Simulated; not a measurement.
Relaxed sheet of LuIBr:

```
Lu Br I
1.0
     3.84598    0.00000    0.00000
    -1.92299    3.33072    0.00000
     0.00000    0.00000   32.00000
Lu Br I
1 1 1
Cartesian
  0.0000 0.0000 16.0805
  0.0000 2.2205 17.8875
  0.0000 2.2205 14.0320
```

All numbers below come from DFT PBE+D3(BJ), scalar-relativistic, plane waves, PAW. Plane waves to 420 eV, a k mesh through Γ of 12×12×1 on the computed 3-atom cell and Gaussian smearing (0.01 eV); collinear spin with starting moments 0.3 0.0 0.0 μB. The sheet is isolated along c (Coulomb cut-off).

Atoms relax at each strain; gaps are the least on the k mesh and, where one was run, the band path; stress is positive in compression. Unstrained, the thickness is 3.855 Å; its gap was read on the k mesh alone and doesn't compare with the rows, so it is left out.

Q: How does it respond to biaxial strain?

A: 
```json
{"strain (%)": "-4", "ΔE (meV/cell)": "92.6", "σxx (N/m)": "3.18", "σyy (N/m)": "3.18", "gap": "0.08 eV", "thickness (Å)": "3.957"}
{"strain (%)": "-2", "ΔE (meV/cell)": "21.9", "σxx (N/m)": "1.43", "σyy (N/m)": "1.43", "gap": "0.12 eV", "thickness (Å)": "3.907"}
{"strain (%)": "+2", "ΔE (meV/cell)": "19.9", "σxx (N/m)": "-1.19", "σyy (N/m)": "-1.19", "gap": "0.19 eV", "thickness (Å)": "3.806"}
{"strain (%)": "+4", "ΔE (meV/cell)": "75.6", "σxx (N/m)": "-2.17", "σyy (N/m)": "-2.17", "gap": "0.11 eV", "thickness (Å)": "3.759"}
{"strain (%)": "+7", "ΔE (meV/cell)": "215.7", "σxx (N/m)": "-3.27", "σyy (N/m)": "-3.27", "gap": "none (metal or semimetal)", "thickness (Å)": "3.666"}
```

The state reached may not be the lowest one. Spin-orbit coupling is left out, which matters for the bands of heavy elements. The smearing is narrow for a metal on this mesh. The sheet is a generated trial structure of the 1H type, which may not exist. Gaps are read on the k points sampled, so a band crossing between them can be missed.

The stresses at ±2 % give slopes of 66 (xx) and 66 N/m (yy), which are C11 + C12 and C22 + C12 of the sheet. The energy agrees: (ΔE₊ + ΔE₋)/(ε²·A) with A = 12.81 Å² is 131 N/m, against their sum of 131 N/m. Compression by 2 % costs more than stretching (22 against 20 meV), the usual anharmonicity of bonds.

Wall-clock times with 3 atoms in the input, where recorded: PBE+D3(BJ) cell relaxation, 3.7 min; PBE+D3(BJ) relaxation (5 runs), 3.8 to 5.3 min each. They ran on 4 threads of Intel Xeon at 2.5 GHz (Skylake/Cascade Lake). Launch command: `dft run input.yaml --threads 4 --pin off --max-ram 10240MiB --backend cpu --events-out ev --progress --plain --runs-dir out`. The times give a sense of scale, and aren't a controlled comparison. The hosts were shared with other jobs. The program was a development build.
